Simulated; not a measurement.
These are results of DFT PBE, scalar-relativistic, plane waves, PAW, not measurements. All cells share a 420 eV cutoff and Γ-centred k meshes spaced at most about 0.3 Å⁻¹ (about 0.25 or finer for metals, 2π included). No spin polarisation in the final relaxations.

Temperature and zero-point effects are left out. All come from trial cells, and lower structures may exist.

**Question.** Order these relaxed structures of Ta2AlN3 by energy, lowest first, with the energy over the lowest of them.
A.

```
CELL_PARAMETERS angstrom
5.06537 0.00000 0.00000
-2.53268 4.38674 0.00000
0.00000 0.00000 2.83978
ATOMIC_POSITIONS crystal
Ta 0.66667 0.33333 0.50000
Ta 0.33333 0.66667 0.50000
Al 0.00000 0.00000 0.50000
N 0.33708 0.33708 0.00000
N 0.00000 0.66292 0.00000
N 0.66292 0.00000 0.00000
```

B.

```
CELL_PARAMETERS angstrom
2.92826 0.00000 0.00000
-1.46413 2.53595 0.00000
0.00000 0.00000 8.36600
ATOMIC_POSITIONS crystal
Ta 0.00000 0.00000 0.17315
Ta 0.00000 0.00000 0.82685
Al 0.00000 0.00000 0.50000
N 0.66667 0.33333 0.00000
N 0.66667 0.33333 0.34664
N 0.66667 0.33333 0.65336
```

C.

```
CELL_PARAMETERS angstrom
2.94098 0.00000 0.00000
-1.47049 2.54696 0.00000
0.00000 0.00000 8.05170
ATOMIC_POSITIONS crystal
Ta 0.33333 0.66667 0.17376
Ta 0.66667 0.33333 0.82624
Al 0.00000 0.00000 0.50000
N 0.00000 0.00000 0.00000
N 0.66667 0.33333 0.35901
N 0.33333 0.66667 0.64099
```

D.

```
CELL_PARAMETERS angstrom
5.11442 0.00000 0.00000
-2.55721 4.42922 0.00000
0.00000 0.00000 2.94432
ATOMIC_POSITIONS crystal
Ta 0.33333 0.66667 0.50000
Ta 0.66667 0.33333 0.50000
Al 0.00000 0.00000 0.00000
N 0.36760 0.00000 0.00000
N 0.63240 0.63240 0.00000
N 0.00000 0.36760 0.00000
```

**Answer.** B (0 meV/atom), C (21 meV/atom), D (39 meV/atom), A (160 meV/atom). Forms: B Ta and Al ordered on tungsten carbide sites, P-6m2; C Ta and Al ordered on rock salt sites, P-3m1; D P-62m; A Ta and Al ordered on tungsten carbide sites, P-62m. Counting N atoms around Al and Ta (those within 1.25 times the shortest such distance or 1.15 times the sum of covalent radii): B has Ta 6, Al 6; C has Ta 6, Al 6; D has Ta 6, Al 3; A has Ta 6, Al 6.

Spin–orbit coupling, which can matter for Ta, is left out. Cells relaxed within their symmetry can be saddle points. Some structure types and database cells were kept out of the candidates from the start, so a known form may be missing.

Run times: 4 of the runs behind this (PBE cell relaxation; inputs of 6 atoms) needed 28 to 60 s of wall time each, on one thread of Intel Xeon 6975P-C (Granite Rapids). Launch command: `dft run input.yaml --threads 1 --pin off --max-ram 2560MiB --backend cpu --events-out ev --progress --plain --runs-dir out`. The hosts were shared, so the times are rough. The program was a development build.
